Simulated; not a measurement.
The system is BaCu.

```
Ba Cu
1.0
     0.00000    2.98757    2.98757
     2.98757    0.00000    2.98757
     2.98757    2.98757    0.00000
Ba Cu
1 1
Direct
  0.00000 0.00000 0.00000
  0.50000 0.50000 0.50000
```

The cell was built by a generator and needn't be a form met in nature.

Base run:

```yaml
Program: an electronic-structure code
Functional: PBEsol
Potentials_or_basis: built-in PAW
Cutoff: 420 eV
Density_cutoff: 1680 eV
k_mesh: 8 × 8 × 8
Occupations: fermi-dirac, width 0.05 eV
Spin: no spin polarisation
Hubbard_terms: Cu d U = 8 eV
```

Its results: band gap on the k mesh none (metal or under the smearing width); pressure 8.8 GPa.

Question: The run is repeated on the same cell with these changes: hubbard terms from Cu d U = 8 eV to Cu d U = 2 eV. What comes out?

Answer: Band gap on the k mesh none (metal or under the smearing width); pressure 8.1 GPa.

Caveats: U without spin polarisation on a metal has little footing; the PAW data sets come from PBE, with cores solved anew for the run's functional, which leaves a small shift of forces and pressure; the U is typed as a test and isn't derived for this compound; the density of states is complete only up to the lowest level of the last band computed.

Not every run made on this cell is shown here.

Run times: of two timed runs behind this (inputs of 2 atoms), the shorter needed 3.3 s of wall time and the longer 3.4 s, on 2 threads of Arm Neoverse V1. Launch command: `dft run input.yaml --threads 2 --pin off --max-ram 5632MiB --backend cpu --events-out ev --progress --plain --runs-dir out`. The hosts were shared, and the program was a development build.
